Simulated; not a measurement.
The elements of this relaxed trial crystal are hidden behind letters.

```
lattice vectors (Å)
   4.8164    0.0000    0.0000
   0.0000    4.8164    0.0000
   0.0000    0.0000    5.8302
fractional positions
X 0.0000 0.5000 0.8046
X 0.5000 0.0000 0.1954
X 0.5000 0.5000 0.5000
X 0.0000 0.0000 0.5000
Z 0.5000 0.0000 0.7147
Z 0.0000 0.5000 0.2853
Z 0.0000 0.0000 0.0000
Z 0.5000 0.5000 0.0000
```

Method: DFT PBE, scalar-relativistic, plane waves, PAW. The final run on the 8-atom cell used 420 eV, a Γ-centred 8×8×6 mesh, 0.10 eV smearing and no spin polarisation.

| Item | Value |
| --- | --- |
| Space group | P4/nmm (No. 129) |
| Conventional cell | a = 4.816 Å, c = 5.830 Å |
| Volume per atom | 16.91 Å³ |
| Density | 6.42 g/cm³ |
| Energy over the elements | −0.53 eV/atom |
| Gap on the 8×8×6 mesh of the 8-atom cell | 0 eV (a metal) |

Energies are uncorrected and count from the elements' standard states at the same level.

Question: X is an s-block element of period 3 and Z is a d-block element of period 5. Which elements are they?

Answer: X = Mg, Z = Pd, so the formula is MgPd. Density times volume gives a mean mass of 6.42 × 16.91/1.6605 = 65.4 u per atom, and this set has 65.4 u. Mg on a site of symmetry 4mm has 5 Pd at 2.66–2.80 Å, 4 Mg at 2.99 Å, 1 Pd at 3.03 Å and 4 Pd at 3.45 Å; around Mg on a site of symmetry -4m2 lie 4 Pd at 2.71 Å, 2 Pd at 2.92 Å, 4 Mg at 2.99 Å and 4 Mg at 3.41 Å; Pd on a site of symmetry 4mm has 5 Mg at 2.71–2.80 Å, 4 Pd at 2.93 Å, 1 Mg at 3.03 Å and 4 Mg at 3.45 Å; 1 more site not described. Other sets within the hints have nearly the same mass, so mass alone doesn't settle it; this one was computed.

A structure relaxed within its symmetry needn't be a true minimum.

Wall times with 8 atoms in the input, where recorded: PBE single point (2 runs), 5.5 to 33 s each; PBE cell relaxation (2 runs), 1.9 to 2.4 min each. They ran on one thread of Arm Neoverse V2. Launch command: `dft run input.yaml --threads 1 --pin off --max-ram 2560MiB --backend cpu --events-out ev --progress --plain --runs-dir out`. This isn't a like-for-like benchmark. The hosts were shared, and the program was a development build.
